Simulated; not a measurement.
## LuAg: relaxation of cell and atoms

All numbers below come from DFT, PBE, PAW with the program's default frozen-core files, scalar-relativistic.

Command: `dft run input.yaml --threads 1 --pin off --max-ram 2048MiB --backend cpu --events-out ev --progress --plain --runs-dir out` The run took 70 s on 1 thread of Intel(R) Xeon(R) Processor @ 2.50GHz (Skylake/Cascade Lake) (shared host), peak memory 0.41 GiB.

```yaml
crystal:
  lattice:
    - [3.4916957418, 0.0, 0.0]
    - [0.0, 3.4916957418, 0.0]
    - [0.0, 0.0, 3.4916957418]
  atoms:
    - { symbol: Ag, position: [0.0, 0.0, 0.0] }
    - { symbol: Lu, position: [0.5, 0.5, 0.5] }
kpoints:
  mp_grid: { grid: [12, 12, 12] }
scf:
  occupations: { method: fermi_dirac, width: 0.08 }
hamiltonian:
  xc: pbe
  pseudopotentials: { kind: paw }
output:
  forces: true
  stress: true
relax:
  f_tol: 0.005
  max_steps: 80
  cell: {}
```

Spin–orbit coupling is left out, though it moves levels of the heavy atoms by tenths of an eV or more.

The cell is built from the CsCl type as a first guess.

The cutoff is 420 eV; energies and pressures of the walk include the program's estimate of the Pulay term.

Each frame lists the cell vectors (Å), then Cartesian positions (Å); symmetry keeps all forces zero. Free energies count from the first step, -22323.5939 eV.

The walk took 5 evaluations in all; steps that aren't listed are left out.

Step 1: E = 0.0 meV, P = 5.45 GPa

```
cell 3.4917 0.0000 0.0000 0.0000 3.4917 0.0000 0.0000 0.0000 3.4917
Ag    0.0000    0.0000    0.0000
Lu    1.7458    1.7458    1.7458
```

Step 2: E = -14.1 meV, P = -3.52 GPa

```
cell 3.6314 0.0000 0.0000 0.0000 3.6314 0.0000 0.0000 0.0000 3.6314
Ag    0.0000    0.0000    0.0000
Lu    1.8157    1.8157    1.8157
```

Step 3: E = -43.4 meV, P = -0.44 GPa

```
cell 3.5740 0.0000 0.0000 0.0000 3.5740 0.0000 0.0000 0.0000 3.5740
Ag    0.0000    0.0000    0.0000
Lu    1.7870    1.7870    1.7870
```

Task: How does the relaxation end?

Result: It converges, with a = 3.567 Å, b = 3.567 Å, c = 3.567 Å, α = 90.00°, β = 90.00°, γ = 90.00° (conventional cell, space group Pm-3m). The last solve (on a basis chosen afresh for the final cell, so its energy is not quite comparable) gives E = -44.9 meV, P = -0.01 GPa:
```
cell 3.5669 0.0000 0.0000 0.0000 3.5669 0.0000 0.0000 0.0000 3.5669
Ag    0.0000    0.0000    0.0000
Lu    1.7835    1.7835    1.7835
```
